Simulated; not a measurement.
A plane-wave run on Cs₂SeBr₆

The input, for the program (plane waves, PAW):

```yaml
crystal:
  lattice:
    - [0.0, 5.403749, 5.403749]
    - [5.403749, 0.0, 5.403749]
    - [5.403749, 5.403749, 0.0]
  atoms:
    - { symbol: Br, position: [0.7514, 0.2486, 0.2486] }
    - { symbol: Br, position: [0.2486, 0.7514, 0.2486] }
    - { symbol: Br, position: [0.2486, 0.7514, 0.7514] }
    - { symbol: Br, position: [0.7514, 0.2486, 0.7514] }
    - { symbol: Br, position: [0.2486, 0.2486, 0.7514] }
    - { symbol: Br, position: [0.7514, 0.7514, 0.2486] }
    - { symbol: Se, position: [0.0, 0.0, 0.0] }
    - { symbol: Cs, position: [0.25, 0.25, 0.25] }
    - { symbol: Cs, position: [0.75, 0.75, 0.75] }
  symmetry: { tolerance: 0.0003 }
kpoints:
  mp_grid: { grid: [4, 4, 4], shift: [0, 0, 0] }
  band_path:
    path:
      - [0.0, 0.0, 0.0]
      - [0.5, 0.0, 0.5]
      - [0.625, 0.25, 0.625]
      - [0.375, 0.375, 0.75]
      - [0.0, 0.0, 0.0]
      - [0.5, 0.5, 0.5]
      - [0.5, 0.25, 0.75]
      - [0.5, 0.0, 0.5]
    npoints: 8
magnetization:
  spin_polarized: false
scf:
  occupations: { method: fermi_dirac }
  lower_state_search: "off"
  max_iter: 200
hamiltonian:
  pseudopotentials: { kind: paw }
  xc: pbe
basis:
  ecutwfc: 420
  fft_grid_basis: typed
output:
  forces: true
  stress: true
  eigenvalues: true
  bader: true
  populations: true
  elf: true
  write_potential: true
  volumetric_format: npy
  dos:
    e_range: [-12, 8]
    de: 0.05
    projected: { site_lists: { Br: [Br], Cs: [Cs], Se: [Se] } }
checkpoint:
  read: saved_state
```

The run starts from an earlier solution of this cell. 

Excerpt of what it printed:

```
Pseudopotentials: kind: paw
Pseudopotential: Br, paw, valence charge 7, recommended cutoff 420 eV (normal), Br.paw
Pseudopotential: Se, paw, valence charge 16, recommended cutoff 420 eV (normal), Se.paw
Pseudopotential: Cs, paw, valence charge 9, recommended cutoff 420 eV (normal), Cs.paw
Functional definition: PBE
  exchange = pbe_x(kappa = kappa, mu = beta*pi^2/3)
  correlation = pbe_c(beta = beta)
Crystal: 9 atoms, lattice volume = 315.584 Å³
Basis set: ecut = 420 eV, 6183 PW (Γ), exchange–correlation on 108×108×108 points (8 copies of the dense FFT grid, shifted against one another)
Bands: 47, of which v1, the nominal top of the filled ones, is band 38 counted from 1 (37 counted from 0)
Symmetry: 48 space group operations
Space group: Fm-3m (ITA 225), of the structure as read, at distance tolerance 2.0e-3 Å
k-points: 8 of 64
Initial density: read from a saved state, or passed on in memory by an earlier SCF of this step, an earlier step, the calling program or the single point that the run made first
Functional: x = pbe(κ = 0.804, μ = 0.2195), c = pbe(β = 0.0667)
SCF iter   1: F=—  Δρ=1.99e-4  dr2=1.91e-4
SCF iter   2: F=—  Δρ=1.19e-4  dr2=5.95e-5
SCF iter   3: F=—  Δρ=4.40e-5  dr2=1.73e-5
SCF iter   4: F=—  Δρ=1.56e-5  dr2=1.31e-6
SCF iter   5: F=—  Δρ=5.24e-6  dr2=1.01e-7
SCF iter   6: F=-33518.2531 eV  Δρ=1.22e-6  dr2=1.18e-8
Free energy (F): -33518.2531 eV
Harris-Foulkes:  -33518.2531 eV  (|F-HF|=1.07e-8)
Internal energy: -33518.2522 eV  (E = F + TS)
E sigma→0 (E₀):  -33518.2526 eV
Entropy (-TS):   -0.0008 eV (-0.090 meV/atom)
Fermi energy:    3.4796 eV
--- Per-component energies (eV) ---
  E_band       = -673.7551
  E_kinetic    = 1194.0154
  E_local      = -5332.7776  (includes V_loc(G=0)·N_el)
  E_nonlocal   = -109.2970
  E_hartree    = 2219.7932
  E_xc         = -2034.9174
  E_vxc        = -966.1817  (∫ρ·V_xc dr)
  E_paw        = -25528.3638  (= ΣΔE_a)
  E_vpaw       = 100.9020  (= ΣTr[D̂ρ^β])
  E_aug_tail   = -0.0005  (compensation charges beyond the density's cutoff)
  E_ewald      = -3926.7045
  E_smearing   = -0.0008  (= −TS)
--- Forces (eV/Å), atoms counted from 1 ---
  atom   1  Br    -0.5513     0.0000     0.0000
  atom   2  Br     0.0000    -0.5513     0.0000
  atom   3  Br     0.5513     0.0000     0.0000
  atom   4  Br     0.0000     0.5513     0.0000
  atom   5  Br     0.0000     0.0000    -0.5513
  atom   6  Br     0.0000     0.0000     0.5513
  atom   7  Se     0.0000     0.0000     0.0000
  atom   8  Cs     0.0000     0.0000     0.0000
  atom   9  Cs     0.0000     0.0000     0.0000
--- Stress (GPa, compression-positive) ---
       -0.2862       0.0000       0.0000
        0.0000      -0.2862       0.0000
        0.0000       0.0000      -0.2862
  P = ⅓ Tr σ = -0.2862 GPa (-2.862 kbar)
--- Löwdin populations: 9 sites ---
  site symbol       q [e]
     0     Br      7.3014
     1     Br      7.3014
     2     Br      7.3014
     3     Br      7.3014
     4     Br      7.3014
     5     Br      7.3014
     6     Se     15.3131
     7     Cs      8.3031
     8     Cs      8.3031
  spilling = 0.0036 (of n_electrons = 76.0000)
```

Origin: a known structure type with other elements, at an estimated volume, so it need not be a known compound.

Cost: the run behind this (9 atoms in its input) took 81 s on one thread (processor not recorded). The program was a development build.
